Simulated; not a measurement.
## Structures of Ca₃Br: which is lowest?

Plane-wave DFT with scalar-relativistic PAW potentials, cutoff 420 eV, Γ-centred meshes chosen by cell and gap, Gaussian smearing with energies taken to zero width. Every cell was relaxed (cell and atoms) in a run of its own, within the symmetry of its start. Functional: PBE.

Relaxed structures (starts from databases or built by putting these elements on another compound's sites):
A. P6_3/mcm, 8 atoms in the computed cell, a = 7.110 Å, c = 6.837 Å; sites (symmetry × multiplicity) Ca m2m × 6, Br -3.m × 2; start: built
B. R-3c, 8 atoms in the computed cell, a = 7.322 Å, c = 19.862 Å; sites (symmetry × multiplicity) Ca .2 × 18, Br -3. × 6; start: built

Task: Rank them by energy. Could pressure change the order?

Result:
| structure | group | E − E(lowest) (meV/atom) | V (Å³/atom) | gap on mesh (eV) |
| --- | --- | --- | --- | --- |
| A | P6_3/mcm | 0.0 | 37.41 | 0.00 |
| B | R-3c | 61 | 38.43 | 0.00 |

A is lowest, 61 meV/atom under B. The lowest is also the densest of these, so pressure wouldn't bring one of the others in at first order. Other structures may lie lower than all of these, and vibrations aren't counted.

Spin polarisation was left out, and a magnetic state may lie lower.

Cost: of two timed runs behind this (PBE cell relaxation; inputs of 8 atoms), the shorter took 45 s of wall time and the longer 65 s, on one thread of Intel Xeon 6975P-C (Granite Rapids). Launch command: `dft run input.yaml --threads 1 --pin off --max-ram 2560MiB --backend cpu --events-out ev --progress --plain --runs-dir out`. The hosts were shared with other jobs. The program was a development build.
